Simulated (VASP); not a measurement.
MnO:

```
CELL_PARAMETERS angstrom
2.96949 0.00000 0.00000
-1.48474 2.57165 0.00000
0.00000 0.00000 2.89807
ATOMIC_POSITIONS crystal
Mn 0.00000 0.00000 0.00000
O 0.66667 0.33333 0.50000
```

Measurements of this composition are mostly on another form, of space group No. 225.

Base run:

| Item | Value |
| --- | --- |
| Program | VASP 6.6.1 |
| Functional | LDA |
| Potentials or basis | VASP PAW LDA potentials, release 64 (Mn_pv, O) |
| Cutoff | 520 eV |
| k mesh | 7 × 7 × 7 |
| Occupations | gaussian, width 0.05 eV |
| Spin | collinear spin, random start |
| Starting moments | [-4.67, 0.0] μB |
| Hubbard terms | Mn d U = 6 eV |

Its results: band gap on the k mesh 0.49 eV, indirect (least direct gap 1.02 eV); pressure -4.5 GPa.

Q: The run is repeated on the same cell with these changes: spin from collinear spin, random start to no spin polarisation; further incar settings from ALGO = Normal; EDIFF = 1e-07; NBANDS = 20 to ALGO = Normal; EDIFF = 1e-07. What comes out?

A: Band gap on the k mesh none (metal or under the smearing width); pressure -36.6 GPa.

Caveats: an odd mesh through Γ misses points on the zone boundary, where band edges often lie (some runs); a cell with one magnetic atom can't hold antiferromagnetic order, which such compounds often take (some runs); the pressure on the cell as given is tens of GPa (some runs); an odd number of electrons without spin polarisation forces a metal (some runs); a magnetic or distorted state may lie lower (some runs); U without spin polarisation on a metal has little footing (some runs).

Timing: of two timed runs behind this (LDA+U single point; inputs of 2 atoms), the shorter took 6.2 s of wall time and the longer 13 s, on one MPI rank of Intel Xeon 6975P-C (Granite Rapids). Launch command: `mpirun -np 1 vasp_std > vasp.out`. The hosts were shared, so the times are rough.
